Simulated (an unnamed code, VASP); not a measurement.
## BP: VASP beside the unnamed code

```
CELL_PARAMETERS angstrom
3.19081 0.00000 0.00000
-1.59541 2.76333 0.00000
0.00000 0.00000 5.29537
ATOMIC_POSITIONS crystal
B 0.33333 0.66667 0.00043
B 0.66667 0.33333 0.50043
P 0.33333 0.66667 0.37457
P 0.66667 0.33333 0.87457
```

Alike in both runs: task single point; functional HSE06; k mesh 6 × 6 × 2; no spin polarisation.

```csv
,VASP,unnamed code
version,VASP 6.6.1,unnamed code
potentials or method,"VASP PAW PBE potentials, release 64 (B, P)",plane waves
plane-wave cutoff (eV),520,420
occupations,"gaussian, width 0.01 eV",fixed
valence electrons in the cell,16,16
```

The unnamed code gave:

| Item | Value |
| --- | --- |
| gap on the k mesh at the Fermi level (eV) | 1.71 |
| pressure (GPa) | -1.3 |
| largest component of the traceless stress (GPa) | 0.35 |
| rms of the force components (eV/Å) | 0.047 |

Question: Which values does VASP return?

Answer: gap on the k mesh at the Fermi level (eV): 1.71; pressure (GPa): -1.8; largest component of the traceless stress (GPa): 0.44; rms of the force components (eV/Å): 0.048.

Atom by atom the forces differ by 0.002 eV/Å (rms over components). The unnamed code warned: «stress_exchange_threshold_loose».

Caveats: the k mesh is coarse (spacing up to 0.59 Å⁻¹), so the values aren't converged, least of all with exact exchange; the PAW data sets were made with another functional, which shifts forces and pressure a little (VASP). A k mesh can miss the band edges.

Run times:

- unnamed code: 4.8 s of wall time on 4 threads (processor not recorded), started by `dft run input.yaml --threads 4 --pin off --max-ram 3686MiB --backend cpu --events-out ev --progress --plain --runs-dir out`.

Each time is that of a single run on a host shared with other jobs, which can slow it. A run may also have computed things that aren't shown. The unnamed code was a development build. These times show the scale of the cost.
